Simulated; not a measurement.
Input and output of a relaxation of cell and atoms on an ordered 8-atom cell of LaSc3N4 on the wurtzite lattice (Cm) (a PAW code, PBE). It starts from a guessed cell.

input.yaml:
```yaml
crystal:
  lattice:
    - [7.0796741624, -1.9150519057, 0.0]
    - [7.0796741624, 1.9150519057, 0.0]
    - [-3.1081293157, 0.0, 5.8607693844]
  atoms:
    - { symbol: Sc, position: [0.0, 0.0, 0.3333333333] }
    - { symbol: Sc, position: [0.25, 0.25, 0.9166666667] }
    - { symbol: "N", position: [0.8125, 0.8125, 0.1458333333] }
    - { symbol: "N", position: [0.0625, 0.0625, 0.7291666667] }
    - { symbol: Sc, position: [0.5, 0.5, 0.8333333333] }
    - { symbol: La, position: [0.75, 0.75, 0.4166666667] }
    - { symbol: "N", position: [0.3125, 0.3125, 0.6458333333] }
    - { symbol: "N", position: [0.5625, 0.5625, 0.2291666667] }
kpoints:
  mp_grid: { grid: [6, 6, 4] }
hamiltonian:
  xc: pbe
scf:
  occupations: { method: fermi_dirac, width: 0.02 }
relax:
  f_tol: 0.005
  cell: {}
output:
  write_density: true
  write_potential: true
  elf: true
  volumetric_format: npy
```

Run as `dft run input.yaml --threads 4 --pin off --max-ram 6451MiB --backend cpu --events-out ev --progress --plain --runs-dir out`.

**Question.** It ran on 4 threads of Arm Neoverse V1, with other jobs on the host. About how long did it take, and how much host memory at the peak?

**Answer.** About 2.3 min, with a peak of 0.67 GiB.

**Question.** What does the program print?

**Answer.** What the program printed (shortened):
```
Functional definition: PBE
Crystal: 8 atoms, lattice volume = 158.920 Å³
Basis set: ecut = 420 eV, 3089 PW (Γ)
Bands: 40, of which v1, the nominal top of the filled ones, is band 32 counted from 1 (31 counted from 0)
Symmetry: 2 space group operations
Space group: Cm (ITA 8)
k-points: 47 of 144 (time reversal used)
preconditioner: auto → Resta (q_TF=auto, 2.345 Å⁻¹)  ε∞=5.8  [insulator: Δε(μ)=1.679 eV  σ=0.020 eV  ℏωp=18.2 eV]
SCF 1 converged in 9 iterations: F = -14203.009979 eV  dr2 = 1.75e-8
relax step 1: F+E_penalty+E_count = -14203.00997919 eV  max|allowed force component| = 2.333e0 eV/Å  Δτ_max = 0.0000 Å  P = -14.906 GPa  Ω = 158.920 Å³
SCF 2 converged in 9 iterations: F = -14205.123045 eV  dr2 = 6.43e-7
relax step 2: F+E_penalty+E_count = -14205.12304545 eV  max|allowed force component| = 6.656e-1 eV/Å  Δτ_max = 0.1639 Å  P = -7.850 GPa  Ω = 140.668 Å³
SCF 3 converged in 9 iterations: F = -14205.514462 eV  dr2 = 8.49e-8
relax step 3: F+E_penalty+E_count = -14205.51446243 eV  max|allowed force component| = 8.522e-1 eV/Å  Δτ_max = 0.0705 Å  P = +3.389 GPa  Ω = 127.270 Å³
SCF 4 converged in 8 iterations: F = -14205.629567 eV  dr2 = 2.83e-7
relax step 4: F+E_penalty+E_count = -14205.62956710 eV  max|allowed force component| = 4.633e-1 eV/Å  Δτ_max = 0.2000 Å  P = +1.572 GPa  Ω = 126.874 Å³
SCF 5 converged in 8 iterations: F = -14205.689678 eV  dr2 = 8.44e-8
relax step 5: F+E_penalty+E_count = -14205.68967757 eV  max|allowed force component| = 5.069e-1 eV/Å  Δτ_max = 0.0957 Å  P = -1.375 GPa  Ω = 129.258 Å³
SCF 6 converged in 7 iterations: F = -14205.745131 eV  dr2 = 7.91e-7
relax step 6: F+E_penalty+E_count = -14205.74513105 eV  max|allowed force component| = 4.353e-1 eV/Å  Δτ_max = 0.0668 Å  P = -0.765 GPa  Ω = 127.685 Å³
SCF 7 converged in 8 iterations: F = -14205.790359 eV  dr2 = 3.53e-7
relax step 7: F+E_penalty+E_count = -14205.79035870 eV  max|allowed force component| = 5.510e-1 eV/Å  Δτ_max = 0.1081 Å  P = +1.129 GPa  Ω = 124.682 Å³
SCF 8 converged in 8 iterations: F = -14205.816006 eV  dr2 = 2.95e-7
relax step 8: F+E_penalty+E_count = -14205.81600642 eV  max|allowed force component| = 2.072e-1 eV/Å  Δτ_max = 0.1323 Å  P = -0.385 GPa  Ω = 125.755 Å³
SCF 9 converged in 7 iterations: F = -14205.825913 eV  dr2 = 3.92e-7
relax step 9: F+E_penalty+E_count = -14205.82591323 eV  max|allowed force component| = 4.106e-2 eV/Å  Δτ_max = 0.0615 Å  P = -0.010 GPa  Ω = 125.612 Å³
SCF 10 converged in 5 iterations: F = -14205.826183 eV  dr2 = 8.91e-8
relax step 10: F+E_penalty+E_count = -14205.82618256 eV  max|allowed force component| = 1.363e-2 eV/Å  Δτ_max = 0.0073 Å  P = -0.006 GPa  Ω = 125.612 Å³
SCF 11 converged in 6 iterations: F = -14205.826175 eV  dr2 = 1.14e-8
relax step 11: F+E_penalty+E_count = -14205.82617479 eV  max|allowed force component| = 1.067e-2 eV/Å  Δτ_max = 0.0036 Å  P = -0.020 GPa  Ω = 125.614 Å³  (rejected)
SCF 12 converged in 8 iterations: F = -14205.826219 eV  dr2 = 7.07e-11
relax step 12: F+E_penalty+E_count = -14205.82621936 eV  max|allowed force component| = 3.693e-3 eV/Å  Δτ_max = 0.0018 Å  P = -0.000 GPa  Ω = 125.604 Å³
SCF 13 converged in 7 iterations: F = -14205.812400 eV  dr2 = 2.19e-11
relax step 13: F+E_penalty+E_count = -14205.81240011 eV  max|allowed force component| = 4.131e-3 eV/Å  Δτ_max = 0.0000 Å  P = -0.189 GPa  Ω = 125.604 Å³  (SCF on a basis re-selected at this cell)
SCF 14 converged in 5 iterations: F = -14205.812970 eV  dr2 = 1.26e-7
relax step 14: F+E_penalty+E_count = -14205.81296993 eV  max|allowed force component| = 5.375e-3 eV/Å  Δτ_max = 0.0032 Å  P = +0.017 GPa  Ω = 125.390 Å³
SCF 15 converged in 6 iterations: F = -14205.812945 eV  dr2 = 1.71e-9
relax step 15: F+E_penalty+E_count = -14205.81294521 eV  max|allowed force component| = 7.951e-4 eV/Å  Δτ_max = 0.0008 Å  P = +0.001 GPa  Ω = 125.407 Å³
SCF 16 converged in 4 iterations: F = -14205.812583 eV  dr2 = 5.86e-11
relax step 16: F+E_penalty+E_count = -14205.81258310 eV  max|allowed force component| = 8.172e-4 eV/Å  Δτ_max = 0.0000 Å  P = -0.003 GPa  Ω = 125.407 Å³  (SCF on a basis re-selected at this cell)
SCF converged after 4 iterations
Free energy (F): -14205.812583 eV
Fermi energy:    10.224553 eV
--- Stress (GPa, compression-positive) ---
       -0.006391       0.000000      -0.004174
        0.000000      -0.002510       0.000000
       -0.004174       0.000000       0.000899
  P = ⅓ Tr σ = -0.0027 GPa (-0.027 kbar)
--- Relaxed structure (14 steps of the walk, 13 accepted, 2 SCFs on fresh bases) ---
  F+E_penalty+E_count = -14205.81258310 eV   max|allowed force component| = 8.172e-4 eV/Å
  cell:  # Å, volume = 125.4067 Å³
    - [5.873565, -1.908271, -0.586967]
    - [5.873565, 1.908271, -0.586967]
    - [-3.064530, 0.000000, 5.900592]
  atoms:
    - { symbol: Sc, position: [-0.001040, -0.001040, 0.329307] }
    - { symbol: Sc, position: [0.275877, 0.275877, 0.934192] }
    - { symbol: N, position: [0.784429, 0.784429, 0.097366] }
    - { symbol: N, position: [0.045577, 0.045577, 0.702147] }
    - { symbol: Sc, position: [0.533396, 0.533396, 0.861663] }
    - { symbol: La, position: [0.770372, 0.770372, 0.451909] }
    - { symbol: N, position: [0.320403, 0.320403, 0.676387] }
    - { symbol: N, position: [0.520987, 0.520987, 0.197029] }
```
The trailing digits, and the zero of the energies, depend on the potentials and thresholds.

Planar averages along the third cell vector, from rho_z.tsv and v_z.tsv (valence density with its augmentation; electrostatic potential energy of an electron, of which only differences have a meaning):

| z (Å) | ρ (e/Å³) | v_es (eV) |
| --- | --- | --- |
| 0.00 | 0.484 | 5.16 |
| 0.15 | 0.429 | 5.94 |
| 0.44 | 0.391 | 6.84 |
| 0.59 | 0.401 | 6.88 |
| 0.89 | 0.439 | 6.55 |
| 1.03 | 0.447 | 6.33 |
| 1.33 | 0.450 | 5.91 |
| 1.48 | 0.472 | 5.51 |
| 1.63 | 0.510 | 4.88 |
| 1.92 | 0.599 | 3.17 |
| 2.07 | 0.633 | 2.14 |
| 2.36 | 0.643 | 0.42 |
| 2.51 | 0.604 | 0.26 |
| 2.66 | 0.538 | 0.64 |
| 2.96 | 0.401 | 2.29 |
| 3.10 | 0.359 | 3.13 |
| 3.40 | 0.332 | 4.71 |
| 3.55 | 0.335 | 5.61 |
| 3.84 | 0.361 | 7.05 |
| 3.99 | 0.391 | 7.12 |
| 4.14 | 0.434 | 6.69 |
| 4.43 | 0.510 | 5.27 |
| 4.58 | 0.526 | 4.79 |
| 4.88 | 0.515 | 4.81 |
| 5.02 | 0.509 | 5.02 |
| 5.17 | 0.520 | 5.03 |
| 5.47 | 0.617 | 3.91 |
| 5.61 | 0.689 | 2.87 |
| 5.91 | 0.789 | 1.47 |
| 6.06 | 0.779 | 1.50 |
| 6.35 | 0.645 | 3.04 |
| 6.50 | 0.560 | 4.16 |

In 14 steps the volume changed by -21.1 %; between the first SCF and the last, each on a basis chosen for its cell, the energy fell by 350 meV an atom. Final cell: it is monoclinic, Cm (No. 8); a = 11.806 Å, b = 3.817 Å, c = 6.649 Å, β = 123.2° in the conventional setting, 15.68 Å³ an atom. Around Sc lie 4 N at 2.13–2.23 Å; around Sc lie 5 N at 2.05–2.43 Å; around N lie 4 Sc at 2.13–2.48 Å and 1 La at 2.45 Å; around N lie 4 Sc at 2.23–2.28 Å and 1 La at 2.72 Å; around Sc lie 5 N at 2.11–2.48 Å; around La lie 5 N at 2.29–2.72 Å; around N lie 2 Sc at 2.05–2.11 Å and 2 La at 2.29 Å; around N lie 4 Sc at 2.18–2.43 Å and 1 La at 2.47 Å.

These are computed values for a spin-unpolarised cell that may be hypothetical; none is a measurement.
